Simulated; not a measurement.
**MnO: settings compared**

The input file (plane waves):

```yaml
crystal:
  lattice:
    - [4.42375224, 2.21187612, 2.21187612]
    - [2.21187612, 4.42375224, 2.21187612]
    - [2.21187612, 2.21187612, 4.42375224]
  atoms:
    - { symbol: Mn, position: [0.0, 0.0, 0.0], spin: 4.2 }
    - { symbol: Mn, position: [0.5, 0.5, 0.5], spin: -4.2 }
    - { symbol: O, position: [0.25, 0.25, 0.25] }
    - { symbol: O, position: [0.75, 0.75, 0.75] }
kpoints:
  mp_grid: { grid: [7, 7, 7], shift: [0, 0, 0] }
magnetization:
  spin_polarized: true
scf:
  occupations: { method: fermi_dirac, width: 0.032 }
hamiltonian:
  pseudopotentials: { kind: paw }
  xc: pbe
  hubbard:
    projectors: all-electron-ortho-atomic
    sites: [{ species: Mn, l: d, u_eff: 3.86 }]
basis:
  ecutwfc: 420
output:
  forces: true
  stress: true
  eigenvalues: true
```

Run with:

```bash
dft run input.yaml --threads 1 --pin off --max-ram 2560MiB --backend cpu --events-out ev --progress --plain --runs-dir out
```

Origin of the cell: a known structure type with other elements, at an estimated volume, so it need not be a known compound.

Output of this run (shortened):

```
basis.fft_grid_basis auto: the FFT boxes are laid along the combinations [[1, 0, -1], [0, 1, -1], [0, 0, 1]] of the cell's own vectors, 3.128, 3.128 and 5.418 Å long. The dense box has 24×24×40 points. […]
Mn: projections on atomic orbitals take those of the free atom [Ne] 3s2 3p6 3d5 4s2, of charge +0.00 (hamiltonian.pseudopotentials.projection_atoms); the dataset's partial waves leave at most […]
O: projections on atomic orbitals take those of the free atom [He] 2s2 2p4, of charge +0.00 (hamiltonian.pseudopotentials.projection_atoms); the dataset's partial waves leave at most 1.9e-8 o […]
Pseudopotentials: kind: paw
Pseudopotential: Mn, paw, valence charge 15, recommended cutoff 420 eV (normal), Mn.paw
Pseudopotential: O, paw, valence charge 6, recommended cutoff 420 eV (normal), O.paw
Functional definition: PBE
  exchange = pbe_x(kappa = kappa, mu = beta*pi^2/3)
  correlation = pbe_c(beta = beta)
Crystal: 4 atoms, lattice volume = 43.285 Å³
Basis set: ecut = 420 eV, 821 PW (Γ), FFT grids on a1−a3, a2−a3, a3, exchange–correlation on 48×48×80 points (8 copies of the dense FFT grid, shifted against one another)
Bands: 31, of which v1, the nominal top of the filled ones, is band 21 counted from 1 (20 counted from 0)
[… 10 lines left out …]
Starting moments: Σ|m| = 8.4 μB on 2 of 4 sites
Starting magnetic order: antiferromagnet; a translation exchanges its spin sublattices: spin-degenerate at every k-point
Functional: x = pbe(κ = 0.804, μ = 0.219515), c = pbe(β = 0.066725)
SCF iter   1: F=—  HF=-8933.009977 eV  Δρ=1.08e-1  dr2=1.38e1  dr2_m=8.56e-1  M=0.000 μB ∫|m|=8.793 μB
SCF iter   2: F=—  HF=-8930.744714 eV  Δρ=3.67e-2  dr2=1.49e0  dr2_m=1.80e-1  M=0.000 μB ∫|m|=9.381 μB  defer=151
SCF iter   3: F=—  HF=-8930.706303 eV  Δρ=1.13e-2  dr2=1.61e-1  dr2_m=9.22e-4  M=0.000 μB ∫|m|=9.396 μB  defer=155
SCF iter   4: F=—  HF=-8930.962531 eV  Δρ=7.11e-3  dr2=3.72e-2  dr2_m=3.41e-4  M=0.000 μB ∫|m|=9.395 μB  defer=157
SCF iter   5: F=—  HF=-8931.088761 eV  Δρ=2.57e-3  dr2=1.03e-2  dr2_m=1.15e-4  M=0.000 μB ∫|m|=9.420 μB  defer=157
[… 2 lines left out …]
SCF iter   8: F=—  HF=-8931.200716 eV  Δρ=2.07e-3  dr2=6.27e-3  dr2_m=1.21e-5  M=0.000 μB ∫|m|=9.435 μB  defer=153
SCF iter   9: F=—  HF=-8931.199123 eV  Δρ=2.30e-4  dr2=1.98e-6  dr2_m=2.02e-5  M=0.000 μB ∫|m|=9.432 μB  defer=153
SCF iter  10: F=—  HF=-8931.199130 eV  Δρ=6.95e-5  dr2=2.94e-7  dr2_m=1.77e-6  M=0.000 μB ∫|m|=9.432 μB  defer=153
SCF iter  11: F=—  HF=-8931.199131 eV  Δρ=2.02e-5  dr2=2.73e-7  dr2_m=5.00e-8  M=0.000 μB ∫|m|=9.432 μB
SCF iter  12: F=-8931.199131 eV  HF=-8931.199131 eV  Δρ=1.32e-6  dr2=7.03e-10  dr2_m=5.19e-10  M=0.000 μB ∫|m|=9.432 μB
SCF 1 converged in 12 iterations: F = -8931.199131 eV  dr2 = 7.03e-10
SCF converged after 12 iterations
Magnetization: 0.0000 μB (21.0000 up, 21.0000 down)
Absolute magnetization: 9.4331 μB (∫|ρ↑−ρ↓|, with the PAW one-centre terms)
Spin contamination: 4.9240 ħ² per cell (⟨S²⟩ above its minimum at these occupations)
Per-site moments (μB) at R_I (Å): [(4.218826, 0.912399), (-4.218826, 0.912399), (3.864e-17, 0.912399), (-2.169e-17, 0.912399)]
Free energy (F): -8931.199131 eV
Harris-Foulkes:  -8931.199131 eV  (|F-HF|=3.20e-10)
Internal energy: -8931.199131 eV  (E = F + TS)
E sigma→0 (E₀):  -8931.199131 eV
Fermi energy:    13.023628 eV
--- Per-component energies (eV) ---
  E_band       = -502.804040
  E_kinetic    = 948.743585
  E_local      = -4428.864230  (includes V_loc(G=0)·N_el)
  E_nonlocal   = 606.879581
  E_hartree    = 1776.777044
  E_xc         = -369.639869
  E_vxc        = -472.204180  (∫ρ·V_xc dr)
  E_hubbard    = 1.172559  (on-site DFT+U / exact-exchange correction)
  E_vhub       = -18.024813  (the Hubbard potential's part of the band-sum identity)
  E_paw        = -2932.601195  (= ΣΔE_a)
  E_vpaw       = -692.894977  (= ΣTr[D̂ρ^β])
  E_aug_tail   = 0.004899  (compensation charges beyond the density's cutoff)
  E_ewald      = -4533.671506
  E_smearing   = -0.000000  (= −TS)
[… 2 lines left out …]
  atom   1  Mn     0.000000    -0.000000    -0.000000
  atom   2  Mn    -0.000000    -0.000000    -0.000000
  atom   3  O      0.000000     0.000000     0.000000
  atom   4  O     -0.000000    -0.000000    -0.000000
  max |Σ_I F_I| component: 0.00e0 eV/Å
--- Stress (GPa, compression-positive) ---
        9.192309      -1.154374      -1.154374
       -1.154374       9.192309      -1.154374
       -1.154374      -1.154374       9.192309
  P = ⅓ Tr σ = 9.1923 GPa (91.923 kbar)
Occupation matrices written to <dir>
```

The same input was run again with these changes:

1. `scf.mixing.algorithm` default → anderson; `scf.mixing.beta` default → 0.7; `scf.mixing.ndim` default → 8
2. `kpoints.mp_grid.grid` [7, 7, 7] → [6, 6, 6]; `scf.mixing.algorithm` default → msr1; `scf.mixing.beta` default → 0.9; `scf.mixing.ndim` default → 8
3. `scf.eigensolver.kind` default → davidson; `basis.precision` default → f64
4. `kpoints.mp_grid.grid` [7, 7, 7] → [9, 9, 9]; `scf.lower_state_search` default → "off"; `hamiltonian.xc` pbe → r2scan

| run | end | SCF iterations | P (GPa) | max force component (eV/Å) | moment (μB) | ΔE(σ→0) (meV/atom) |
| --- | --- | --- | --- | --- | --- | --- |
| base | converged | 12 | 9.19 | 0.000 | 0.00 | 0 |
| 1 | converged | 11 | 9.19 | 0.000 | 0.00 | 0.00 |
| 2 | converged | 11 | 9.19 | 0.000 | 0.00 | 0.22 |
| 3 | converged | 13 | 9.19 | 0.000 | 0.00 | 0.00 |
| 4 | converged | 10 | 5.46 | 0.000 | 0.00 | – |

Energies are compared only where functional, datasets, charge and starting cell are the same.

Caveats of the base run: one start, so the magnetic state may not be the lowest.

Run 4: the cutoff lies below the datasets' advice.

Time of the base run: 15 s on 1 thread of Arm Neoverse N1, with other jobs on the host, peak memory 0.42 GiB, from the program's own first density.
